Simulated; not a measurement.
## VO: spin order and energy

```
V O
1.0
     0.00000    2.12274    2.12274
     2.12274    0.00000    2.12274
     2.12274    2.12274    0.00000
V O
1 1
Direct
  0.00000 0.00000 0.00000
  0.50000 0.50000 0.50000
```

Atom numbers follow the list: V1, O2.

The conventional cell has a = 4.245 Å, b = 4.245 Å, c = 4.245 Å, α = 90.00°, β = 90.00°, γ = 90.00°. Around V (atom 1) lie 6 O at 2.12 Å. Around O (atom 2) lie 6 V at 2.12 Å.

The cell was built from the rocksalt type and relaxed in the same program, and has space group Fm-3m; it needn't be a known or the stable phase.

Semilocal functionals without U often leave such compounds metallic or with too small a gap, and the real magnetic order may differ.

Other magnetic orders may lie lower; this is the state that the run reached.

Level of theory: DFT, PBE, all-electron LAPW, scalar-relativistic.

Settings: a Γ-centred 13×13×13 k mesh, Fermi–Dirac smearing of 0.03 eV, basis error target 0.5 meV/atom. PBE unless a row says otherwise.

Energies are extrapolated to zero smearing; site moments are those inside atomic spheres.

```json
{"run": "ferromagnetic start", "E − E(first) (meV/atom)": "0", "spin moment V1 (μB)": "?", "cell spin moment (μB)": "1.78", "gap (eV)": "none", "P (GPa)": "0.1"}
{"run": "no spin polarisation", "E − E(first) (meV/atom)": "?", "spin moment V1 (μB)": "0", "cell spin moment (μB)": "0", "gap (eV)": "none", "P (GPa)": "?"}
{"run": "spin-orbit coupling on", "E − E(first) (meV/atom)": "–", "spin moment V1 (μB)": "–", "cell spin moment (μB)": "1.77", "gap (eV)": "none", "P (GPa)": "0.1"}
```

Question: What belongs in the row "no spin polarisation", column "E − E(first) (meV/atom)"?

Answer: 30.

Question: Give the missing entry: row "no spin polarisation", column "P (GPa)".

Answer: -9.8.

Question: Fill in "spin moment V1 (μB)" for the row "ferromagnetic start".

Answer: 1.52.

From crystal-made all-electron datasets, the contact spin densities (averaged over the Thomson radius about each nucleus) in the first state are V1 -1.54, O2 0.10 e/Å³ (up less down).

Question: What Fermi-contact hyperfine field is that at V1?

Answer: B = (2μ0/3) μB ρs(0) = 7.769 T·Å³ × (-1.54) = -12.0 T, opposed to the magnetisation of the spin-up electrons. Orbital and dipolar fields aren't included.

Timing: 4 timed runs behind this (inputs of 2 atoms) needed 19 s to 10 min of wall time each, on one thread (processor not recorded). The program was a development build.
